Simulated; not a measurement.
# Relaxation: K2TiF5

Run with:

```bash
dft run input.yaml --threads 2 --pin off --max-ram 4096MiB --backend cpu --events-out ev --progress --plain --runs-dir out
```

The input file (plane waves):

```yaml
crystal:
  lattice:
    - [5.945705, 0.03299, -0.022069]
    - [-2.944282, 4.817943, 0.016543]
    - [-0.017979, 0.005183, 4.618972]
  atoms:
    - { symbol: F, position: [0.186597, 0.28964, 0.258595] }
    - { symbol: F, position: [0.687654, 0.828563, 0.262258] }
    - { symbol: F, position: [0.793561, 0.156964, 0.759875] }
    - { symbol: F, position: [0.379043, 0.160039, 0.756644] }
    - { symbol: F, position: [0.855266, 0.689656, 0.764106] }
    - { symbol: Ti, position: [0.013089, 0.989459, 0.002217] }
    - { symbol: K, position: [0.352589, 0.664009, 0.725657] }
    - { symbol: K, position: [0.64841, 0.326828, 0.277642] }
kpoints:
  mp_grid: { grid: [4, 4, 4], shift: [0.0, 0.0, 0.0] }
magnetization:
  spin_polarized: true
scf:
  occupations: { method: fermi_dirac, width: 0.05 }
  lower_state_search: "off"
hamiltonian:
  pseudopotentials: { kind: paw }
  xc: pbe
  hubbard:
    projectors: all-electron-ortho-atomic
    sites: [{ species: Ti, l: d, u_eff: 6.81 }]
basis:
  ecutwfc: 420
  fft_grid_basis: typed
relax:
  max_steps: 60
  cell: { p_target: 0.0 }
  f_tol: 0.03
output:
  forces: true
  stress: true
  eigenvalues: true
  populations: true
  elf: true
  write_potential: true
  volumetric_format: npy
  dos:
    e_range: [-12, 8]
    de: 0.05
    projected: { site_lists: { F: [F], K: [K], Ti: [Ti] } }
  write_density: true
  bader: false
checkpoint:
  read: saved_state
```

Origin of the cell: a cell with a point defect, so it need not be a known compound.

The saved state is a converged single point of the same cell, with its larger moments on Ti6 up.

Excerpt of the output:

```
F: projections on atomic orbitals take those of the free atom [He] 2s2 2p5, of charge +0.00 (hamiltonian.pseudopotentials.projection_atoms); the dataset's partial waves leave at most 1.6e-8 o […]
Ti: projections on atomic orbitals take those of the free atom [Ne] 3s2 3p6 3d2 4s2, of charge +0.00 (hamiltonian.pseudopotentials.projection_atoms); the dataset's partial waves leave at most […]
K: projections on atomic orbitals take those of the free atom [Ne] 3s2 3p6 4s1, of charge +0.00 (hamiltonian.pseudopotentials.projection_atoms); the dataset's partial waves leave at most 2.3e […]
band count auto-derived: 42 (N_el = 65.0; filled up to band 33; 41 by the electrons, moments and atoms)
Pseudopotentials: kind: paw
Pseudopotential: F, paw, valence charge 7, recommended cutoff 420 eV (normal), F.paw
Pseudopotential: Ti, paw, valence charge 12, recommended cutoff 420 eV (normal), Ti.paw
Pseudopotential: K, paw, valence charge 9, recommended cutoff 420 eV (normal), K.paw
Functional definition: PBE
  exchange = pbe_x(kappa = kappa, mu = beta*pi^2/3)
  correlation = pbe_c(beta = beta)
[… 13 lines left out …]
Initial density: read from a saved state, or passed on in memory by an earlier SCF of this step, an earlier step, the calling program or the single point that the run made first
Functional: x = pbe(κ = 0.804, μ = 0.219515), c = pbe(β = 0.066725)
SCF iter   1: F=—  HF=-9622.224181 eV  Δρ=5.34e-3  dr2=6.35e-3  dr2_m=3.62e-3  M=1.000 μB ∫|m|=1.119 μB
SCF iter   2: F=—  HF=-9622.326360 eV  Δρ=3.77e-3  dr2=3.12e-3  dr2_m=1.79e-3  M=1.000 μB ∫|m|=1.115 μB
SCF iter   3: F=—  HF=-9622.475491 eV  Δρ=2.11e-4  dr2=1.13e-4  dr2_m=2.26e-6  M=1.000 μB ∫|m|=1.111 μB
SCF iter   4: F=—  HF=-9622.475701 eV  Δρ=7.25e-5  dr2=1.57e-5  dr2_m=8.55e-7  M=1.000 μB ∫|m|=1.111 μB
SCF iter   5: F=—  HF=-9622.475761 eV  Δρ=2.03e-5  dr2=3.81e-6  dr2_m=3.98e-8  M=1.000 μB ∫|m|=1.111 μB
SCF iter   6: F=—  HF=-9622.475766 eV  Δρ=1.23e-5  dr2=6.80e-7  dr2_m=1.02e-8  M=1.000 μB ∫|m|=1.111 μB
SCF iter   7: F=—  HF=-9622.475766 eV  Δρ=8.99e-6  dr2=2.56e-7  dr2_m=4.10e-9  M=1.000 μB ∫|m|=1.111 μB
SCF iter   8: F=-9622.475766 eV  HF=-9622.475766 eV  Δρ=2.80e-6  dr2=1.59e-8  dr2_m=2.16e-9  M=1.000 μB ∫|m|=1.111 μB
relax step   1: F+E_penalty+E_count = -9622.475766 eV  Δ(F+E_penalty+E_count) = +0.000e0 eV  max|allowed force component| = 2.357e0 eV/Å  Δτ_max = 0.0000 Å  P = +1.158 GPa  Ω = 132.762 Å³  (8 […]
relax step   2: F+E_penalty+E_count = -9623.579632 eV  Δ(F+E_penalty+E_count) = -1.104e0 eV  max|allowed force component| = 8.805e-1 eV/Å  Δτ_max = 0.1946 Å  P = +0.594 GPa  Ω = 138.515 Å³  e […]
relax step   3: F+E_penalty+E_count = -9623.695500 eV  Δ(F+E_penalty+E_count) = -1.159e-1 eV  max|allowed force component| = 1.329e0 eV/Å  Δτ_max = 0.1807 Å  P = +1.133 GPa  Ω = 140.762 Å³  e […]
relax step   4: F+E_penalty+E_count = -9623.800152 eV  Δ(F+E_penalty+E_count) = -1.047e-1 eV  max|allowed force component| = 2.590e-1 eV/Å  Δτ_max = 0.0616 Å  P = -0.777 GPa  Ω = 141.669 Å³ […]
relax step   5: F+E_penalty+E_count = -9623.833692 eV  Δ(F+E_penalty+E_count) = -3.354e-2 eV  max|allowed force component| = 1.348e-1 eV/Å  Δτ_max = 0.0862 Å  P = -0.196 GPa  Ω = 140.187 Å³ […]
relax step   6: F+E_penalty+E_count = -9623.858462 eV  Δ(F+E_penalty+E_count) = -2.477e-2 eV  max|allowed force component| = 1.327e-1 eV/Å  Δτ_max = 0.1139 Å  P = +0.140 GPa  Ω = 139.094 Å³ […]
relax step   7: F+E_penalty+E_count = -9623.866376 eV  Δ(F+E_penalty+E_count) = -7.915e-3 eV  max|allowed force component| = 1.645e-1 eV/Å  Δτ_max = 0.0701 Å  P = +0.046 GPa  Ω = 138.816 Å³ […]
relax step   8: F+E_penalty+E_count = -9623.877873 eV  Δ(F+E_penalty+E_count) = -1.150e-2 eV  max|allowed force component| = 5.688e-2 eV/Å  Δτ_max = 0.1286 Å  P = +0.186 GPa  Ω = 138.972 Å³ […]
relax step   9: F+E_penalty+E_count = -9623.876014 eV  Δ(F+E_penalty+E_count) = +1.859e-3 eV  max|allowed force component| = 2.239e-1 eV/Å  Δτ_max = 0.1950 Å  P = -0.403 GPa  Ω = 139.783 Å³ […]
relax step  10: F+E_penalty+E_count = -9623.887014 eV  Δ(F+E_penalty+E_count) = -1.100e-2 eV  max|allowed force component| = 2.578e-1 eV/Å  Δτ_max = 0.1719 Å  P = +0.160 GPa  Ω = 140.124 Å³ […]
relax step  11: F+E_penalty+E_count = -9623.897363 eV  Δ(F+E_penalty+E_count) = -1.035e-2 eV  max|allowed force component| = 5.281e-2 eV/Å  Δτ_max = 0.0516 Å  P = -0.047 GPa  Ω = 140.525 Å³ […]
relax step  12: F+E_penalty+E_count = -9623.898426 eV  Δ(F+E_penalty+E_count) = -1.063e-3 eV  max|allowed force component| = 5.112e-2 eV/Å  Δτ_max = 0.0363 Å  P = -0.050 GPa  Ω = 140.356 Å³ […]
[… 5 lines left out …]
relax step  18: F+E_penalty+E_count = -9623.998531 eV  Δ(F+E_penalty+E_count) = -1.066e-3 eV  max|allowed force component| = 3.807e-2 eV/Å  Δτ_max = 0.0320 Å  P = -0.060 GPa  Ω = 143.986 Å³ […]
relax step  19: F+E_penalty+E_count = -9623.999531 eV  Δ(F+E_penalty+E_count) = -9.997e-4 eV  max|allowed force component| = 3.482e-2 eV/Å  Δτ_max = 0.0215 Å  P = +0.047 GPa  Ω = 143.754 Å³ […]
relax step  20: F+E_penalty+E_count = -9623.999589 eV  Δ(F+E_penalty+E_count) = -5.869e-5 eV  max|allowed force component| = 1.521e-2 eV/Å  Δτ_max = 0.0255 Å  P = -0.045 GPa  Ω = 143.874 Å³ […]
relax step  21: F+E_penalty+E_count = -9623.999645 eV  Δ(F+E_penalty+E_count) = -5.567e-5 eV  max|allowed force component| = 4.043e-3 eV/Å  Δτ_max = 0.0078 Å  P = -0.006 GPa  Ω = 143.887 Å³ […]
relax step  22: F+E_penalty+E_count = -9624.018836 eV  Δ(F+E_penalty+E_count) = -1.919e-2 eV  max|allowed force component| = 3.428e-3 eV/Å  Δτ_max = 0.0000 Å  P = +0.121 GPa  Ω = 143.887 Å³  stress off target by 3.69e-1 GPa […]
relax step  23: F+E_penalty+E_count = -9624.019431 eV  Δ(F+E_penalty+E_count) = -5.952e-4 eV  max|allowed force component| = 1.443e-2 eV/Å  Δτ_max = 0.0225 Å  P = -0.038 GPa  Ω = 144.594 Å³ […]
relax step  24: F+E_penalty+E_count = -9624.020177 eV  Δ(F+E_penalty+E_count) = -7.457e-4 eV  max|allowed force component| = 7.785e-3 eV/Å  Δτ_max = 0.0104 Å  P = -0.020 GPa  Ω = 144.525 Å³ […]
relax step  25: F+E_penalty+E_count = -9624.020535 eV  Δ(F+E_penalty+E_count) = -3.586e-4 eV  max|allowed force component| = 7.025e-3 eV/Å  Δτ_max = 0.0078 Å  P = -0.011 GPa  Ω = 144.446 Å³ […]
relax step  26: F+E_penalty+E_count = -9624.020975 eV  Δ(F+E_penalty+E_count) = -4.395e-4 eV  max|allowed force component| = 8.191e-3 eV/Å  Δτ_max = 0.0125 Å  P = +0.002 GPa  Ω = 144.313 Å³ […]
relax step  27: F+E_penalty+E_count = -9624.022808 eV  Δ(F+E_penalty+E_count) = -1.833e-3 eV  max|allowed force component| = 8.008e-3 eV/Å  Δτ_max = 0.0000 Å  P = +0.015 GPa  Ω = 144.313 Å³  stress off target by 9.58e-2 GPa […]
relax step  28: F+E_penalty+E_count = -9624.023370 eV  Δ(F+E_penalty+E_count) = -5.614e-4 eV  max|allowed force component| = 1.204e-2 eV/Å  Δτ_max = 0.0136 Å  P = +0.000 GPa  Ω = 144.212 Å³ […]
relax step  29: F+E_penalty+E_count = -9624.023254 eV  Δ(F+E_penalty+E_count) = +1.160e-4 eV  max|allowed force component| = 1.173e-2 eV/Å  Δτ_max = 0.0000 Å  P = -0.000 GPa  Ω = 144.212 Å³  stress off target by 4.08e-2 GPa […]
SCF 29 converged in 10 iterations: F = -9624.023254 eV  dr2 = 2.33e-11
basis re-selected at this cell: Δ(F+E_penalty+E_count) = +1.160e-4 eV, ΔP = -0.000 GPa vs the last step (what re-selecting the basis moved, of the pressure what is left beyond the Pulay corre […]
SCF converged after 10 iterations
Magnetization: 1.0000 μB (33.0000 up, 32.0000 down)
Absolute magnetization: 1.0695 μB (∫|ρ↑−ρ↓|, with the PAW one-centre terms)
Spin contamination: 0.0022 ħ² per cell (⟨S²⟩ above its minimum at these occupations)
Per-site moments (μB) at R_I (Å): [(-0.000516, 0.817146), (0.002967, 0.829809), (-0.001270, 0.802516), (-0.003015, 0.824648), (-0.007084, 0.815793), (0.703396, 0.802516), (0.000112, 1.101214), (0.000108, 1.109440)]
Free energy (F): -9624.023254 eV
Harris-Foulkes:  -9624.023254 eV  (|F-HF|=5.46e-12)
Internal energy: -9624.023254 eV  (E = F + TS)
E sigma→0 (E₀):  -9624.023254 eV
Fermi energy:    4.487139 eV
--- Per-component energies (eV) ---
  E_band       = -688.626253
  E_kinetic    = 1810.411951
  E_local      = -5946.283242  (includes V_loc(G=0)·N_el)
  E_nonlocal   = 397.878370
  E_hartree    = 2284.951428
  E_xc         = -768.369830
  E_vxc        = -964.770348  (∫ρ·V_xc dr)
  E_hubbard    = 2.965143  (on-site DFT+U / exact-exchange correction)
  E_vhub       = -0.749407  (the Hubbard potential's part of the band-sum identity)
  E_paw        = -3611.751951  (= ΣΔE_a)
  E_vpaw       = -555.027022  (= ΣTr[D̂ρ^β])
  E_aug_tail   = 0.010516  (compensation charges beyond the density's cutoff)
  E_ewald      = -3793.835641
  E_smearing   = -0.000000  (= −TS)
  Σ components = -9624.023254   (vs F -9624.023254, Δ=0.00e0)
--- Forces (eV/Å), atoms counted from 1 ---
  atom   1  F      0.001782     0.001414     0.003448
  atom   2  F     -0.000766     0.001474     0.000557
  atom   3  F      0.011733    -0.002425     0.005814
  atom   4  F     -0.004448    -0.003253     0.001846
  atom   5  F      0.000062     0.000843    -0.001051
  atom   6  Ti    -0.002958     0.002121    -0.010114
  atom   7  K     -0.005909     0.001898     0.000643
  atom   8  K      0.000505    -0.002071    -0.001140
  max |Σ_I F_I| component: 2.87e-6 eV/Å
--- Stress (GPa, compression-positive) ---
       -0.016223      -0.020202       0.004568
       -0.020202       0.027375       0.019614
        0.004571       0.019615      -0.011441
  P = ⅓ Tr σ = -0.0001 GPa (-0.001 kbar)
Occupation matrices written to <dir>
--- Relaxed structure (25 steps of the walk, 25 accepted, 4 SCFs on fresh bases) ---
  F+E_penalty+E_count = -9624.023254 eV   max|allowed force component| = 1.173e-2 eV/Å   (the final SCF, on the basis selected at the relaxed cell)
  cell:  # Å, volume = 144.2120 Å³
    - [6.427562, -0.041762, 0.117618]
    - [-3.246922, 5.422289, -0.115363]
    - [0.087623, -0.053373, 4.156141]
  atoms:
    - { symbol: F, position: [0.109781, 0.322230, 0.227069] }
    - { symbol: F, position: [0.696832, 0.773445, 0.228950] }
    - { symbol: F, position: [0.762271, 0.097883, 0.781415] }
    - { symbol: F, position: [0.323280, 0.188234, 0.771886] }
    - { symbol: F, position: [0.983879, 0.712417, 0.814873] }
    - { symbol: Ti, position: [-0.014619, 1.014888, -0.039387] }
    - { symbol: K, position: [0.357575, 0.643113, 0.718768] }
    - { symbol: K, position: [0.697210, 0.352948, 0.303420] }
--- Löwdin populations: 8 sites ---
  site symbol       q [e]    m [muB]
     0      F      7.6349    -0.0005
     1      F      7.6514     0.0033
     2      F      7.6109    -0.0014
     3      F      7.6432    -0.0020
     4      F      7.6338    -0.0069
     5     Ti     10.2700     0.9927
     6      K      8.1565     0.0010
     7      K      8.1594     0.0009
  spilling = 0.003689 (of n_electrons = 65.000000)
```

The starting structure.

Space group P1 (No. 1); the run's cell has a = 5.946 Å, b = 5.646 Å, c = 4.619 Å, α = 89.66°, β = 90.44°, γ = 121.11°. Shortest distances: F–Ti 1.82 Å, F–F 2.47 Å, F–K 2.61 Å, K–Ti 3.45 Å.

After:

Space group P1 (No. 1); the run's cell has a = 6.429 Å, b = 6.321 Å, c = 4.157 Å, α = 92.30°, β = 87.74°, γ = 121.30°. Shortest distances: F–Ti 1.95 Å, F–F 2.64 Å, F–K 2.67 Å, K–Ti 3.57 Å.

- Free energy lowered by: 193.4 meV/atom
- Volume change: 8.62 %
- Final pressure: 0.00 GPa
- Relaxation steps listed: 29
- Site moments at the end (small spheres, which read low): Ti6 +0.7 μB
- Total moment: 1.00 μB

Caveats: the magnetic state was chosen at the start cell and may not be the lowest after relaxing.

Time: 46 min on 2 threads of AMD EPYC 7R43 64-Core Processor (Zen 3) (shared host), peak memory 0.71 GiB, from a saved density.
